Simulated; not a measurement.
Sn3GeTe4 on the sites of rhombohedral GeTe, 8 atoms and 120 valence electrons in a cell of about 255 Å³, was run 5 times in a PAW code, each time on 4 threads of Arm Neoverse N1, with other jobs on the host. The times are single readings and vary with the host's load.

```csv
run,k mesh,irreducible k,cutoff (eV),plane waves,bands,SCF iterations,wall time,peak host memory (GiB)
"relaxation, PBE",4×4×6,34,420,5019,72,55,?,?
"relaxation, r2SCAN",4×4×6,34,500,6469,72,52,6.7 min,1.5
"bands, PBE",4×4×6,34,420,4991,66,7,67 s,1.2
"single point, r2SCAN",4×4×6,34,500,6469,66,7,73 s,1.4
"single point, HSE06",2×2×4,9,420,4991,66,22,?,?
```

(1) Estimate the missing times and memories.

Answers

(1)
```json
{"run": "single point, HSE06", "wall time": "5.4 min", "peak host memory (GiB)": "3.3"}
{"run": "relaxation, PBE", "wall time": "3.2 min", "peak host memory (GiB)": "0.94"}
```
